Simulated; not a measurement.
Below is a relaxed structure of MgZn₃Te₄. The cell was found from a structure generator's guess, not taken from experiment.

These are results of an electronic-structure code, DFT PBE, scalar-relativistic, plane waves, PAW, not measurements. Cutoff 420 eV, Γ-centred mesh, Gaussian smearing, no spin polarisation.

```
CELL_PARAMETERS angstrom
4.11752 0.00000 0.00000
0.00000 4.11752 0.00000
0.00000 0.00000 11.68763
ATOMIC_POSITIONS crystal
Mg 0.50000 0.50000 0.00000
Zn 0.00000 0.00000 0.74638
Zn 0.00000 0.00000 0.25362
Zn 0.50000 0.50000 0.50000
Te 0.00000 0.00000 0.00000
Te 0.50000 0.50000 0.25602
Te 0.00000 0.00000 0.50000
Te 0.50000 0.50000 0.74398
```

Formation energies are uncorrected and refer to the elements' standard structures at the same level.

Q: Find its symmetry and describe it.

A: P4/mmm (No. 123), with Mg and Zn ordered on rock salt sites. Conventional cell: a = 4.118 Å, c = 11.688 Å. Mg has 6 Te at 2.91–2.99 Å; around Zn on a site of symmetry 4mm lie 6 Te at 2.88–2.96 Å; Zn on a site of symmetry 4/mmm has 6 Te at 2.85–2.91 Å; around Te on a site of symmetry 4/mmm lie 4 Mg at 2.91 Å and 2 Zn at 2.96 Å; 2 more sites not described.

Q: What is its formation energy per atom?

A: −0.31 eV/atom.

Q: Is it a metal?

A: Yes, bands cross the Fermi level on the 10×10×4 mesh.

The last run used a 10×10×4 mesh (in the run's order of axes) for its 8-atom cell and Gaussian smearing of 0.10 eV. Spin–orbit coupling, which can matter for Te, is left out. The reference form of Te is held partly by dispersion forces, which this level lacks. A structure relaxed within its symmetry needn't be a true minimum. Another cell of MgZn3Te4 relaxed alike, in P-4m2, lies 247 meV/atom lower, so this cell isn't the stable form at this level.

Wall time of the runs with 8 atoms in the input, where recorded: PBE single point, 22 s; PBE cell relaxation (2 runs), 4.1 to 8.9 min each. They ran on one thread of Intel Xeon at 2.5 GHz (Skylake/Cascade Lake). Launch command: `dft run input.yaml --threads 1 --pin off --max-ram 2560MiB --backend cpu --events-out ev --progress --plain --runs-dir out`. This isn't a like-for-like benchmark. The hosts were shared with other jobs. The program was a development build.
